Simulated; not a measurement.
A crystal relaxed with r2SCAN has space group Cm (No. 8) and a = 9.782 Å, b = 3.002 Å, c = 5.226 Å, β = 100.1°.

```csv
atom,site,x,y,z
N,2a,0.4941,0.5000,0.9679
As,2a,0.0033,0.5000,0.5029
N,2a,0.2560,0.0000,0.7692
As,2a,0.2450,0.5000,0.2480
Xx,2a,0.0398,0.5000,0.1274
Xx,2a,0.0850,0.0000,0.7277
Xx,2a,0.3284,0.5000,0.9126
Xx,2a,0.2983,0.0000,0.4942
```

With r2SCAN the valence top lies at Γ and the conduction bottom at Y₂, 0.36 eV higher; the smallest vertical gap, at Y₂, is 0.60 eV. With HSE06 the valence top lies at Γ and the conduction bottom at Y₂, 0.91 eV higher; the smallest vertical gap, at Y₂, is 1.13 eV. Meshes: r2SCAN 8×8×6, HSE06 6×6×4.

Problem. Which element is Xx?
A. Tl
B. Al
C. Ga
D. B

Solution. D. Xx is B: an ordered 8-atom cell of B₂AsN on the zincblende lattice (Cm). N is surrounded by 4 B at 1.59–1.74 Å; As is surrounded by 4 B at 1.99–2.06 Å; N is surrounded by 4 B at 1.56–1.77 Å; B is surrounded by 2 N at 1.74 Å and 2 As at 2.00–2.06 Å; B is surrounded by 2 N at 1.65–1.66 Å and 2 As at 1.99 Å; B is surrounded by 3 N at 1.59–1.77 Å and 1 As at 2.06 Å; B is surrounded by 1 N at 1.56 Å and 3 As at 1.99–2.00 Å.

Simulation only: spin-unpolarised, and no claim that this is the phase found in nature.

Spin-orbit coupling is left out.

The meshes of the hybrids are coarse, so their gaps aren't converged to the digits shown.

Cost: 6 timed runs behind this (inputs of 8 atoms) took 8.9 s to 2.4 min of wall time each (median 45 s), on 4 threads of Arm Neoverse V2. Of these: r2SCAN single point, 15 s; r2SCAN relaxation, 34 s; HSE06 single point, 2.4 min. The times give a sense of scale, and aren't a controlled comparison. The hosts were shared, so the times are rough. The program was a development build.
